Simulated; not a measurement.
# The 2H-MoTe2 monolayer under a gate

How does the 2H-MoTe2 monolayer take up charge from its gate?

Main program and level: unnamed code; plane-wave DFT, PBE-D3(BJ), built-in PAW.

## (1) The structure

The cell holds 3 atoms: 2 Te and 1 Mo. Its edges and angles: a = 3.550 Å, b = 3.550 Å, c = 38.574 Å, α = 90.0°, β = 90.0°, γ = 120.0°. Vacuum lies along c.

## (2) Relaxing the slab

The starting cell is a guess, so the in-plane lattice and the atoms are relaxed first, with the slab cut off from its images along the normal.

input.yaml

```yaml
crystal:
  lattice:
    - [3.55, 0.0, 0.0]
    - [-1.775, 3.0743901834, 0.0]
    - [0.0, 0.0, 38.5741026309]
  atoms:
    - { symbol: Te, position: [0.3333333333, 0.6666666667, 0.4510798389] }
    - { symbol: Mo, position: [0.0, 0.0, 0.5] }
    - { symbol: Te, position: [0.3333333333, 0.6666666667, 0.5489201611] }
  periodic: [true, true, false]
kpoints:
  mp_grid: { grid: [12, 12, 1] }
hamiltonian:
  xc: pbe
  dispersion: d3bj
scf:
  occupations: { method: fermi_dirac, width: 0.05 }
  convergence: { dr2_threshold: 1.0e-09 }
relax:
  f_tol: 0.004
  max_steps: 90
  cell: {}
output:
  write_potential: true
  write_density: true
  volumetric_format: npy
```

Started as:

```sh
$ dft run input.yaml --threads 4 --pin off --max-ram 6144MiB --backend cpu --events-out ev --progress --plain --runs-dir out
```

Numbers of over 12 decimals in the logs are rounded to 6 here.

Log:

```text
Warning: relax.cell: scf.convergence.dr2_threshold = 1e-9 eV is looser than the 1.58122847141e-10 eV advised for a relaxation that steers and ends on the stress (1e-10 eV for each atom of the cell: 3, times the square of relax.cell.stress_2d_tol = 0.05 N/m over 13.8 Å (the atoms' height at the walk's start and 5 Å past either face), 3.630e-2 GPa, over a crystal's default 0.05). What an SCF threshold leaves in a stress goes as its square root, and in the free energy as the threshold itself, and one threshold admits the most on a small cell: [figures from the program's tests cut] Set scf.convergence.dr2_threshold to 1.58122847141e-10 eV or tighter. [rest of the remark cut]
Engine: dft, aarch64-unknown-linux-gnu
Pseudopotentials: kind: paw
Pseudopotential: Te, paw, valence charge 16, recommended cutoff 420 eV (normal), Te.paw
Pseudopotential: Mo, paw, valence charge 14, recommended cutoff 420 eV (normal), Mo.paw
Functional definition: PBE
  parameter kappa = 0.804
  parameter beta = 0.066725
  exchange = pbe_x(kappa = kappa, mu = beta*pi^2/3)
  correlation = pbe_c(beta = beta)
Crystal: 3 atoms, lattice volume = 421.001 Å³
Basis set: ecut = 420 eV, 8151 PW (Γ), exchange–correlation on 48×48×540 points (8 copies of the dense FFT grid, shifted against one another)
Bands: 28, of which v1, the nominal top of the filled ones, is band 23 counted from 1 (22 counted from 0)
Symmetry: 12 space group operations
Space group: P-6m2 (ITA 187), of the structure as read, at distance tolerance 7.5e-5 Å
k-points: 19 of 144 (time reversal used)
Non-local potential: Te, projectors of the file, l = 0: 2, l = 1: 2, l = 2: 2, l = 3: 2
Non-local potential: Mo, projectors of the file, l = 0: 3, l = 1: 2, l = 2: 2, l = 3: 1
PAW form: soft (Blöchl's): semilocal exchange-correlation on the pseudo side does not see the compensation charge
PAW one-centre angular grid: Te, 590 points (default); XC on 64 Gauss nodes
PAW one-centre angular grid: Mo, 590 points (default); XC on 64 Gauss nodes
Initial density: superposition of atomic densities (neutral atoms: chi_scale 0, normalization atom), corrected by the library's trained network
Initial wavefunctions: pseudopotential atomic-orbital guess
Functional: x = pbe(κ = 0.804, μ = 0.219515), c = pbe(β = 0.066725)
SCF iter   1: F=—  HF=-18917.801173 eV  |F-HF|=—  |Δ(HF+E_count)|=         —  Δρ=2.08e-3  dr2=8.99e-3  ethr=1.77e-3  ⟨swp⟩=16.7  Hψ=3997  notcnv=0
preconditioner: auto → Resta (q_TF=auto, 1.886 Å⁻¹)  ε∞=2.2  [insulator: Δε(μ)=1.089 eV  Ē_g=6.966 eV  σ=0.050 eV  W_gap=1.00  n_scr=22 (ndim 8)  ℏωp=7.7 eV  f_vac=0.791  D(μ)=0.00/eV (n_scr^D=0)  ε∞_Penn≈2.2  vacuum switching on, ρ_ref=3.5e-3 e/Å³]
SCF iter   2: F=—  HF=-18917.805297 eV  |F-HF|=—  |Δ(HF+E_count)|=   4.12e-3  Δρ=1.30e-3  dr2=1.07e-2  ethr=1.95e-5  ⟨swp⟩=3.7  Hψ=1407  notcnv=0  defer=3
SCF iter   3: F=—  HF=-18917.807039 eV  |F-HF|=—  |Δ(HF+E_count)|=   1.74e-3  Δρ=1.12e-3  dr2=1.35e-2  ethr=1.95e-5  ⟨swp⟩=3.1  Hψ=831  notcnv=0  defer=3
SCF iter   4: F=—  HF=-18917.806324 eV  |F-HF|=—  |Δ(HF+E_count)|=   7.15e-4  Δρ=4.51e-4  dr2=3.37e-4  ethr=1.95e-5  ⟨swp⟩=2.5  Hψ=681  notcnv=0  defer=3
SCF iter   5: F=—  HF=-18917.806860 eV  |F-HF|=—  |Δ(HF+E_count)|=   5.37e-4  Δρ=4.92e-5  dr2=1.48e-5  ethr=7.32e-7  ⟨swp⟩=3.2  Hψ=984  notcnv=0  defer=3
SCF iter   6: F=—  HF=-18917.806866 eV  |F-HF|=—  |Δ(HF+E_count)|=   5.49e-6  Δρ=2.23e-5  dr2=1.79e-6  ethr=3.22e-8  ⟨swp⟩=2.6  Hψ=877  notcnv=0  defer=3
SCF iter   7: F=—  HF=-18917.806888 eV  |F-HF|=—  |Δ(HF+E_count)|=   2.21e-5  Δρ=6.30e-6  dr2=2.21e-7  ethr=3.89e-9  ⟨swp⟩=2.9  Hψ=1109  notcnv=0  defer=3
SCF iter   8: F=—  HF=-18917.806888 eV  |F-HF|=—  |Δ(HF+E_count)|=   1.45e-8  Δρ=2.78e-6  dr2=4.69e-8  ethr=4.80e-10  ⟨swp⟩=3.3  Hψ=1151  notcnv=0  defer=3
SCF iter   9: F=—  HF=-18917.806888 eV  |F-HF|=—  |Δ(HF+E_count)|=   1.63e-9  Δρ=7.85e-7  dr2=2.44e-9  ethr=1.02e-10  ⟨swp⟩=3.6  Hψ=963  notcnv=0  defer=3
SCF iter  10: F=-18917.806888 eV  HF=-18917.806888 eV  |F-HF|=6.91e-10  |Δ(HF+E_count)|=   1.26e-9  Δρ=1.60e-7  dr2=8.83e-11  ethr=2.17e-12  ⟨swp⟩=12.5  Hψ=3876  notcnv=0
SCF 1 converged in 10 iterations: F = -18917.806888 eV  dr2 = 8.83e-11
  greatest PAW one-centre occupation: 0.998 electrons in one spin orbital (limit 2), on the Mo atom at site 1 (counted from 0), in its partial waves of l = 0
relax step   1: F+E_penalty+E_count = -18917.80688792 eV  Δ(F+E_penalty+E_count) = +0.000e0 eV  max|allowed force component| = 1.057e0 eV/Å  Δτ_max = 0.0000 Å  P = -3.338 N/m  Ω = 421.001 Å³  fix = [c, alpha, beta]  reactions: c -0.000 N/m  (10 SCF iters, accepted)
Crystal: 3 atoms, lattice volume = 415.716 Å³
Basis set: ecut = 420 eV, 8091 PW (Γ), exchange–correlation on 48×48×540 points (8 copies of the dense FFT grid, shifted against one another)
Initial density: handed on by an earlier stage of this run
Initial wavefunctions: those handed on with the density
iter 1 solved again at ethr=6.39e-4 eV; its pass at ethr=3.10e-3 eV (dr2=2.94e-1 eV) is discarded
SCF iter   1: F=—  HF=-18917.746555 eV  |F-HF|=—  |Δ(HF+E_count)|=         —  Δρ=6.44e-3  dr2=2.99e-1  ethr=6.39e-4  ⟨swp⟩=2.0  Hψ=4131  notcnv=0
preconditioner: auto → Resta (q_TF=auto, 1.890 Å⁻¹)  ε∞=2.1  [insulator: Δε(μ)=0.917 eV  Ē_g=7.505 eV  σ=0.050 eV  W_gap=1.00  n_scr=22 (ndim 8)  ℏωp=7.7 eV  f_vac=0.801  D(μ)=0.00/eV (n_scr^D=0)  ε∞_Penn≈2.1  vacuum switching on, ρ_ref=4.1e-3 e/Å³]
SCF iter   2: F=—  HF=-18917.771498 eV  |F-HF|=—  |Δ(HF+E_count)|=   2.49e-2  Δρ=6.60e-3  dr2=5.53e-1  ethr=6.39e-4  ⟨swp⟩=4.1  Hψ=995  notcnv=0
SCF iter   3: F=—  HF=-18917.705227 eV  |F-HF|=—  |Δ(HF+E_count)|=   6.63e-2  Δρ=2.04e-3  dr2=1.09e-2  ethr=6.39e-4  ⟨swp⟩=3.6  Hψ=1039  notcnv=0  defer=4
SCF iter   4: F=—  HF=-18917.702286 eV  |F-HF|=—  |Δ(HF+E_count)|=   2.94e-3  Δρ=4.98e-4  dr2=7.61e-4  ethr=2.36e-5  ⟨swp⟩=3.3  Hψ=980  notcnv=0  defer=5
SCF iter   5: F=—  HF=-18917.702291 eV  |F-HF|=—  |Δ(HF+E_count)|=   5.63e-6  Δρ=1.25e-4  dr2=1.05e-4  ethr=1.65e-6  ⟨swp⟩=3.6  Hψ=1076  notcnv=0  defer=5
SCF iter   6: F=—  HF=-18917.702281 eV  |F-HF|=—  |Δ(HF+E_count)|=   1.07e-5  Δρ=2.72e-5  dr2=2.79e-6  ethr=2.29e-7  ⟨swp⟩=3.0  Hψ=866  notcnv=0  defer=5
SCF iter   7: F=—  HF=-18917.702298 eV  |F-HF|=—  |Δ(HF+E_count)|=   1.71e-5  Δρ=5.44e-6  dr2=2.24e-7  ethr=6.06e-9  ⟨swp⟩=3.5  Hψ=1155  notcnv=0  defer=5
SCF iter   8: F=—  HF=-18917.702298 eV  |F-HF|=—  |Δ(HF+E_count)|=   1.10e-7  Δρ=1.24e-6  dr2=8.44e-9  ethr=4.88e-10  ⟨swp⟩=3.2  Hψ=916  notcnv=0  defer=5
[...]
iter 1 solved again at ethr=2.71e-4 eV; its pass at ethr=3.10e-3 eV (dr2=1.25e-1 eV) is discarded
SCF iter   1: F=—  HF=-18917.931798 eV  |F-HF|=—  |Δ(HF+E_count)|=         —  Δρ=4.41e-3  dr2=1.20e-1  ethr=2.71e-4  ⟨swp⟩=2.5  Hψ=4097  notcnv=0
preconditioner: auto → Resta (q_TF=auto, 1.894 Å⁻¹)  ε∞=2.1  [insulator: Δε(μ)=1.234 eV  Ē_g=7.285 eV  σ=0.050 eV  W_gap=1.00  n_scr=22 (ndim 8)  ℏωp=7.8 eV  f_vac=0.791  D(μ)=0.00/eV (n_scr^D=0)  ε∞_Penn≈2.1  vacuum switching on, ρ_ref=3.8e-3 e/Å³]
SCF iter   2: F=—  HF=-18917.940890 eV  |F-HF|=—  |Δ(HF+E_count)|=   9.09e-3  Δρ=4.42e-3  dr2=2.64e-1  ethr=2.62e-4  ⟨swp⟩=4.1  Hψ=1010  notcnv=0
SCF iter   3: F=—  HF=-18917.913813 eV  |F-HF|=—  |Δ(HF+E_count)|=   2.71e-2  Δρ=1.61e-3  dr2=9.77e-3  ethr=2.62e-4  ⟨swp⟩=3.7  Hψ=1014  notcnv=0  defer=2
SCF iter   4: F=—  HF=-18917.912581 eV  |F-HF|=—  |Δ(HF+E_count)|=   1.23e-3  Δρ=5.27e-4  dr2=5.79e-4  ethr=2.12e-5  ⟨swp⟩=3.1  Hψ=846  notcnv=0  defer=2
SCF iter   5: F=—  HF=-18917.912589 eV  |F-HF|=—  |Δ(HF+E_count)|=   7.53e-6  Δρ=1.45e-4  dr2=1.54e-4  ethr=1.26e-6  ⟨swp⟩=3.5  Hψ=1078  notcnv=0  defer=2
SCF iter   6: F=—  HF=-18917.912574 eV  |F-HF|=—  |Δ(HF+E_count)|=   1.44e-5  Δρ=3.15e-5  dr2=4.63e-6  ethr=3.34e-7  ⟨swp⟩=2.8  Hψ=676  notcnv=0  defer=2
SCF iter   7: F=—  HF=-18917.912578 eV  |F-HF|=—  |Δ(HF+E_count)|=   3.84e-6  Δρ=1.10e-5  dr2=5.99e-7  ethr=1.01e-8  ⟨swp⟩=3.7  Hψ=1221  notcnv=0  defer=2
SCF iter   8: F=—  HF=-18917.912597 eV  |F-HF|=—  |Δ(HF+E_count)|=   1.86e-5  Δρ=3.08e-6  dr2=7.27e-8  ethr=1.30e-9  ⟨swp⟩=3.5  Hψ=1108  notcnv=0  defer=2
SCF iter   9: F=-18917.912597 eV  HF=-18917.912597 eV  |F-HF|=1.40e-9  |Δ(HF+E_count)|=  9.90e-10  Δρ=3.61e-7  dr2=3.22e-10  ethr=2.17e-12  ⟨swp⟩=12.3  Hψ=4941  notcnv=0
SCF 3 converged in 9 iterations: F = -18917.912597 eV  dr2 = 3.22e-10
relax step   3: F+E_penalty+E_count = -18917.91259681 eV  Δ(F+E_penalty+E_count) = -1.057e-1 eV  max|allowed force component| = 1.817e-1 eV/Å  Δτ_max = 0.0586 Å  P = -0.522 N/m  Ω = 411.416 Å³  energy of the carried Pulay correction = +3.189e-4 eV  fix = [c, alpha, beta]  reactions: c -0.000 N/m  (9 SCF iters, accepted)
[...]
relax step   4: F+E_penalty+E_count = -18917.91522793 eV  Δ(F+E_penalty+E_count) = -2.631e-3 eV  max|allowed force component| = 2.447e-2 eV/Å  Δτ_max = 0.0130 Å  P = +0.078 N/m  Ω = 409.976 Å³  energy of the carried Pulay correction = +3.674e-4 eV  fix = [c, alpha, beta]  reactions: c +0.000 N/m  (8 SCF iters, accepted)
[...]
relax step   5: F+E_penalty+E_count = -18917.91527034 eV  Δ(F+E_penalty+E_count) = -4.241e-5 eV  max|allowed force component| = 1.323e-3 eV/Å  Δτ_max = 0.0016 Å  P = +0.003 N/m  Ω = 410.151 Å³  energy of the carried Pulay correction = +3.615e-4 eV  fix = [c, alpha, beta]  reactions: c +0.000 N/m  (6 SCF iters, accepted)
Initial wavefunctions: pseudopotential atomic-orbital guess (no wavefunctions were taken with the density)
iter 1 solved again at ethr=1.67e-7 eV; its pass at ethr=3.10e-3 eV (dr2=7.69e-5 eV) is discarded
SCF iter   1: F=—  HF=-18917.914863 eV  |F-HF|=—  |Δ(HF+E_count)|=         —  Δρ=1.48e-5  dr2=1.27e-7  ethr=1.67e-7  ⟨swp⟩=6.7  Hψ=6447  notcnv=0
preconditioner: auto → Resta (q_TF=auto, 1.895 Å⁻¹)  ε∞=2.1  [insulator: Δε(μ)=1.189 eV  Ē_g=7.279 eV  σ=0.050 eV  W_gap=1.00  n_scr=22 (ndim 8)  ℏωp=7.8 eV  f_vac=0.793  D(μ)=0.00/eV (n_scr^D=0)  ε∞_Penn≈2.1  vacuum switching on, ρ_ref=3.8e-3 e/Å³]
SCF iter   2: F=—  HF=-18917.914891 eV  |F-HF|=—  |Δ(HF+E_count)|=   2.78e-5  Δρ=7.32e-6  dr2=2.99e-8  ethr=2.77e-10  ⟨swp⟩=4.1  Hψ=1343  notcnv=0
SCF iter   3: F=—  HF=-18917.914891 eV  |F-HF|=—  |Δ(HF+E_count)|=   5.00e-8  Δρ=1.38e-6  dr2=8.08e-9  ethr=6.50e-11  ⟨swp⟩=2.8  Hψ=1054  notcnv=0
SCF iter   4: F=—  HF=-18917.914891 eV  |F-HF|=—  |Δ(HF+E_count)|=   3.50e-9  Δρ=1.41e-6  dr2=2.61e-8  ethr=1.76e-11  ⟨swp⟩=3.7  Hψ=1154  notcnv=0  recentre
SCF iter   5: F=-18917.914891 eV  HF=-18917.914891 eV  |F-HF|=2.62e-10  |Δ(HF+E_count)|=   2.66e-9  Δρ=3.53e-7  dr2=4.48e-10  ethr=2.17e-12  ⟨swp⟩=16.2  Hψ=5000  notcnv=0
SCF 6 converged in 5 iterations: F = -18917.914891 eV  dr2 = 4.48e-10
relax step   6: F+E_penalty+E_count = -18917.91489131 eV  Δ(F+E_penalty+E_count) = +3.790e-4 eV  max|allowed force component| = 1.262e-3 eV/Å  Δτ_max = 0.0000 Å  P = +0.004 N/m  Ω = 410.151 Å³  fix = [c, alpha, beta]  reactions: c +0.000 N/m  stress off target by 4.44e-3 N/m on what of the cell is left free  SCF on the basis re-selected at this cell (its energy is not comparable with the rows above)  (5 SCF iters)
basis re-selected at this cell: Δ(F+E_penalty+E_count) = +3.790e-4 eV, ΔP = +0.001 N/m vs the last step (what re-selecting the basis moved, of the pressure what is left beyond the Pulay correction that the steps carried, after the strain that the cell walked since its last selection, with what the two solves' SCF thresholds leave and, on support functions, any second-order correction that the steps lacked; it is no m [...]
WARN: The output density's exchange-correlation potential varies sharply where the density is thin. Do not read a vacuum level from v_tot or v_xc, or from such a field of the output density. On a cell that repeats whose density bears no net charge and no dipole along the vacuum's axis use v_es (v_loc + v_h of the components); under efield.dipole_correction with no amplitude use v_es + v_field, which holds any externa [...]
SCF converged after 5 iterations
Free energy (F): -18917.914891 eV
Harris-Foulkes:  -18917.914891 eV  (|F-HF|=2.62e-10)
Internal energy: -18917.914891 eV  (E = F + TS)
E sigma→0 (E₀):  -18917.914891 eV
Entropy (-TS):   -0.000001 eV (-0.000 meV/atom)
Fermi energy:    -4.247666 eV
--- Per-component energies (eV) ---
  E_band       = -1359.849087
  E_kinetic    = 804.281391
  E_local      = -143680.472169  (includes V_loc(G=0)·N_el)
  E_nonlocal   = -476.340012
  E_hartree    = 71668.014895
  E_xc         = -432.639024
  E_vxc        = -438.086829  (∫ρ·V_xc dr)
  E_paw        = -12526.997037  (= ΣΔE_a)
  E_vpaw       = -905.258221  (= ΣTr[D̂ρ^β])
  E_aug_tail   = -0.000305  (compensation charges beyond the density's cutoff)
  E_ewald      = 65727.438967
  E_disp       = -1.201596  (pairwise vdW)
  E_smearing   = -0.000001  (= −TS)
  E_closure    = 0.000000  (closes the sum)
  Σ components = -18917.914891   (vs F -18917.914891, Δ=0.00e0)
--- Forces (eV/Å), atoms counted from 1 ---
  atom   1  Te     0.00000000    -0.00000000     0.00126178
  atom   2  Mo     0.00000000     0.00000000    -0.00000000
  atom   3  Te     0.00000000    -0.00000000    -0.00126178
  max |Σ_I F_I| component: 9.25e-18 eV/Å
--- 2D stress c σ (N/m, compression-positive) ---
        0.004438      -0.000000      -0.000000
       -0.000000       0.004438      -0.000000
       -0.000000      -0.000000       0.000000
  P = ½ c Tr σ = 0.0044 N/m
--- Band table (eV; the first three rows and the last of 19) ---
  k-point 0: bands = [... 19 lower, -6.4216, -5.6448, -5.6448, -5.4067, -1.6286, -1.6286, -1.3552, -1.3552, ... 1 higher]
  k-point 1: bands = [... 19 lower, -6.3395, -5.7749, -5.5873, -5.4067, -2.0436, -1.9439, -1.5712, -1.5510, ... 1 higher]
  k-point 2: bands = [... 19 lower, -6.1073, -6.0949, -5.6723, -5.4642, -2.8434, -2.5859, -2.0660, -1.3848, ... 1 higher]
  k-point 18: bands = [... 19 lower, -7.8619, -7.7546, -6.6291, -4.8254, -3.6360, -3.0128, -2.2227, -0.6661, ... 1 higher]
  the weakly bound empty levels are not read free of the cell's end (no_gap_told)
--- Relaxed structure (5 steps of the walk, 4 accepted, 1 SCFs on fresh bases) ---
  F+E_penalty+E_count = -18917.91489131 eV   max|allowed force component| = 1.262e-3 eV/Å   (the final SCF, on the basis selected at the relaxed cell)
  cell:  # Å, volume = 410.1511 Å³
    - [3.503957, 0, 0]
    - [-1.751978, 3.034516, 0]
    - [0, 0, 38.5741026309]
  atoms:
    - { symbol: Te, position: [0.333333, 0.666667, 0.452895] }
    - { symbol: Mo, position: [0, -2.8783559898885975e-17, 0.5] }
    - { symbol: Te, position: [0.333333, 0.666667, 0.547105] }
```

It took 31 s on 4 threads of Arm Neoverse V2, shared host; peak memory 0.82 GiB; 1.8 min of CPU time.

Relaxation path:

```tsv
step	energy less that of the first step (eV)	largest force component (eV/Å)	volume (Å³)
1	0.0000	1.0569	421.00
2	0.1046	1.8834	415.72
3	-0.1057	0.1817	411.42
4	-0.1083	0.0245	409.98
5	-0.1084	0.0013	410.15
6*	-0.1080	0.0013	410.15
```

Relaxation steps marked * repeat the geometry before them on a plane-wave basis chosen anew for their cell, so energy and pressure can jump there. Relaxation step 2 was tried and not accepted.

Forces are held to the 12 operations that the run works with; a distortion that breaks them can't arise in this run.

```tsv
cell as run	before	after	change
a (Å)	3.550	3.504	-1.3 %
b (Å)	3.550	3.504	-1.3 %
```

The atoms that moved most (Å, along periodic axes as changes of fractional coordinates times the final cell, across vacuum about the mean position):

```tsv
atom	dx	dy	dz	length
Te3	0.000	0.000	-0.070	0.070
Te1	0.000	0.000	0.070	0.070
```

The relaxed structure:

```xyz
3
Lattice="3.5040 0.0000 0.0000 -1.7520 3.0345 0.0000 0.0000 0.0000 38.5741" Properties=species:S:1:pos:R:3
Te    0.0000    2.0230   17.4700
Mo    0.0000    0.0000   19.2871
Te    0.0000    2.0230   21.1041
```

The lattice constant a goes from 3.550 to 3.504 Å.

(Continued in part 2 of 3.)

[Logs are printed without paths, hosts, clocks, repeated set-up lines and the standing remarks that a program may print on its own settings, such as how far it seeks lower states.]

[Hosts, paths, dates, database ids (printed as entryN), source tags and the programs' standing remarks are cut or masked in the printed files.]

[Maps of the electrostatic potential energy from the program leave out the sawtooth potential of an applied field or a dipole correction, so their vacuum need not be flat; planar profiles and work functions include it.]
